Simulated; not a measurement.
Sr started on a Sn site in cubic perovskite SrSnO3, 40 atoms, charge −2

All numbers come from an electronic-structure code (PAW, plane waves, no spin–orbit coupling) at the single k point (¼, ¼, ¼) without its symmetry partners. The atoms were relaxed with PBEsol in a fixed cell; other functionals are single points on those atoms unless said otherwise. The valence top and gap of the host come from its small cell on a dense mesh, with the band extrema sought between the mesh points, lined up by the mean potential, HSE06 (atoms relaxed with HSE06) gap 3.17 eV. The charge correction uses an assumed dielectric constant of 17.

Cell: a = 8.117 Å, b = 8.117 Å, c = 8.117 Å, α = 90.00°, β = 90.00°, γ = 90.00°.

Nearest atoms after relaxation, from the placed atom (for vacancies from the middle of the vacant sites): O at 2.28 Å, O at 2.28 Å, O at 2.29 Å, O at 2.29 Å, O at 2.30 Å, O at 2.30 Å, Sr at 3.33 Å, Sr at 3.33 Å.

Chemical potentials μ are those of reference phases of the elements at zero temperature by the same functional (the usual solids, diamond for C, grey Sn, and the molecules H2, N2, O2, F2, Cl2, Br2 and S8).

| functional | E(defect) − E(host) − Σ nμ + q·E_VBM (eV) | monopole (eV) | alignment (eV) | formation energy at E_F = VBM (eV) | moment (μB) | wall time, shared host |
| --- | --- | --- | --- | --- | --- | --- |
| HSE06 (atoms relaxed with HSE06) | 2.81 | 0.59 | 0.34 | 3.74 | 0 (no spin) | 18 s on NVIDIA GB300 (relaxation) |

(1) How does the monopole term follow by hand for this cubic cell?

HSE06 (atoms relaxed with HSE06) one-electron levels near the gap (the ten most localised at most), from the host's valence top, not corrected for the charge's images:

```csv
level (eV),spin,filling,atoms sharing it,element of the atom with most weight
-0.29,both,2.00,14.5,spread
-0.26,both,2.00,13.2,spread
-0.23,both,2.00,13.4,spread
```

All elements are taken at their own reference at once; growth conditions shift these energies, within the limits that competing phases set.

The ideal cubic host may itself distort, and that gain is in these energies.

One k point and a cell of this size can leave errors of several tenths of an eV in such numbers.

Results:

(1) q²·α·e²/(4πε₀)/(2εL) with the Madelung constant α = 2.837 and e²/4πε₀ = 14.40 eV·Å: 4 × 2.837 × 14.40 / (2 × 17 × 8.117) = 0.59 eV.
